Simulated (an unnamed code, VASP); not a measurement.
One calculation of Ta2C, two programs

The input INCAR:

```
SYSTEM = Ta2C
PREC     = Accurate       ! precision mode
ENCUT    = 600            ! plane-wave cutoff, eV
EDIFF    = 1E-6           ! SCF threshold, eV
ISMEAR   = 0              ! smearing method
SIGMA    = 0.1            ! smearing width, eV
LREAL    = .FALSE.        ! projectors in reciprocal space
LASPH    = .TRUE.         ! aspherical terms in the spheres
NELM     = 100            ! most SCF steps
ALGO     = Normal         ! electronic algorithm
ISIF     = 3              ! what is computed and relaxed
LWAVE    = .FALSE.        ! write WAVECAR
LCHARG   = .FALSE.        ! write CHGCAR
GGA      = PE             ! functional
IBRION   = 2              ! ionic algorithm
NSW      = 100            ! ionic steps
EDIFFG   = -0.01          ! ionic threshold
```

The input KPOINTS:

```
Automatic mesh
0
G
  10 10 6
  0 0 0
```

File POSCAR:

```
Ta2C
1.0
    3.5299612972      0.0000000000      0.0000000000
    0.0000000000      3.5299612972      0.0000000000
    0.0000000000      0.0000000000      6.5126924588
Ta C
4 2
Direct
    0.0000000000      0.0000000000      0.0000000000
    0.5000000000      0.5000000000      0.0000000000
    0.0000000000      0.5000000000      0.3680506409
    0.5000000000      0.0000000000      0.6319493591
    0.0000000000      0.5000000000      0.7257665265
    0.5000000000      0.0000000000      0.2742334735
```

Input for the unnamed code:

```yaml
crystal:
  lattice:
    - [3.5299612972, 0.0, 0.0]
    - [0.0, 3.5299612972, 0.0]
    - [0.0, 0.0, 6.5126924588]
  atoms:
    - { symbol: Ta, position: [0.0, 0.0, 0.0] }
    - { symbol: Ta, position: [0.5, 0.5, 0.0] }
    - { symbol: Ta, position: [0.0, 0.5, 0.3680506409] }
    - { symbol: Ta, position: [0.5, 0.0, 0.6319493591] }
    - { symbol: C, position: [0.0, 0.5, 0.7257665265] }
    - { symbol: C, position: [0.5, 0.0, 0.2742334735] }
basis:
  ecutwfc: 420
kpoints:
  mp_grid: { grid: [10, 10, 6] }
hamiltonian:
  xc: pbe
scf:
  occupations: { method: gaussian, width: 0.1 }
output:
  forces: true
  stress: true
  eigenvalues: true
relax:
  adjacent_minimum: "off"
  f_tol: 0.01
  max_steps: 80
  cell: { stress_tol: 0.05 }
```

Alike in both runs: task relaxation of cell and atoms; functional PBE; k mesh 10 × 10 × 6; occupations gaussian, width 0.1 eV; no spin polarisation.

|  | VASP | unnamed code |
| --- | --- | --- |
| version | VASP 6.6.1 | unnamed code |
| potentials or method | VASP PAW PBE potentials, release 64 (Ta_pv, C) | scalar-relativistic, plane waves, PAW |
| plane-wave cutoff (eV) | 600 | 420 |
| valence electrons in the cell | 52 | 60 |

The unnamed code gave:

| Property | Result |
| --- | --- |
| gap on the k mesh at the Fermi level, each at its own relaxed structure (eV) | none |
| relaxed volume (Å³/atom) | 13.49 |
| relaxed cell length with the largest relative difference (Å) | 3.523 |

Task: What did VASP give for the same quantities?

Result: gap on the k mesh at the Fermi level, each at its own relaxed structure (eV): none; relaxed volume (Å³/atom): 13.52; relaxed cell length with the largest relative difference (Å): 3.526.

A gap of «none» marks a metal or a gap that the smearing closes. The two sets of potentials don't hold the same shells in valence.

The runs have no spin-orbit coupling, so splittings on Ta are missing.

How long it took:

|  | unnamed code | VASP |
| --- | --- | --- |
| wall time | 118 s | not given |
| run on | 1 thread | 1 core |
| processor | Intel Xeon Platinum 8259CL (Skylake/Cascade Lake) | AMD EPYC 9R45 (Zen 5) |
| launch command | `dft run input.yaml --threads 1 --pin off --max-ram 2560MiB --backend cpu --events-out ev --progress --plain --runs-dir out` | `mpirun -np 1 vasp_std > vasp.out` |

Each run was timed once on a shared host, so it is rough. The unnamed code's time covers its whole relaxation, of 6 steps. The unnamed code was a development build.
